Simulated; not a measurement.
Relaxing KCo3

All numbers below come from DFT PBE, scalar-relativistic, plane waves, PAW. Cutoff 420 eV, Γ-centred k mesh, Gaussian smearing, collinear spin, first started from parallel moments.

KCo3 was placed on the A15 structure type (Pm-3n, No. 223), with K in place of Si, Co in place of Cr, at a guessed volume.

```
CELL_PARAMETERS angstrom
5.17171 0.00000 0.00000
0.00000 5.17171 0.00000
0.00000 0.00000 5.17171
ATOMIC_POSITIONS crystal
K 0.00000 0.00000 0.00000
K 0.50000 0.50000 0.50000
Co 0.00000 0.50000 0.25000
Co 0.00000 0.50000 0.75000
Co 0.25000 0.00000 0.50000
Co 0.75000 0.00000 0.50000
Co 0.50000 0.75000 0.00000
Co 0.50000 0.25000 0.00000
```

Cell and atoms relax at zero pressure; the relaxation can't lower the symmetry of the start.

The zero of energy is the elements' standard structures at the same level; no fitted shifts are applied.

Task: Which crystal results?

Result: It keeps Pm-3n (No. 223). The result has the A15 structure. Conventional cell: a = 5.054 Å. K has 12 Co at 2.83 Å; around Co lie 2 Co at 2.53 Å, 4 K at 2.83 Å and 8 Co at 3.09 Å.

```cif
data_structure
_symmetry_space_group_name_H-M 'Pm-3n'
_symmetry_Int_Tables_number 223
_cell_length_a 5.0538
_cell_length_b 5.0538
_cell_length_c 5.0538
_cell_angle_alpha 90.000
_cell_angle_beta 90.000
_cell_angle_gamma 90.000
_cell_volume 129.08
loop_
_atom_site_label
_atom_site_type_symbol
_atom_site_symmetry_multiplicity
_atom_site_Wyckoff_symbol
_atom_site_fract_x
_atom_site_fract_y
_atom_site_fract_z
_atom_site_occupancy
K1 K 2 a 0.00000 0.00000 0.00000 1
Co1 Co 6 c 0.00000 0.50000 0.25000 1
```

Task: What are its volume, energy, gap and moment?

Result: The volume per atom is 16.13 Å³, the density is 5.56 g/cm³ and the energy over the elements is 1.46 eV/atom. The gap on the 8×8×8 mesh is 0 eV (a metal) and the net moment per atom is 1.34 μB. The largest site moment is 1.88 μB.

The final run used a 8×8×8 mesh on its 8-atom cell and 0.10 eV smearing. The k mesh leaves about 4 meV/atom of noise in metals. A structure relaxed within its symmetry needn't be a true minimum.

Cost: 3 runs of about 7.1 core-minutes in all, on Arm Neoverse V2 (shared hosts).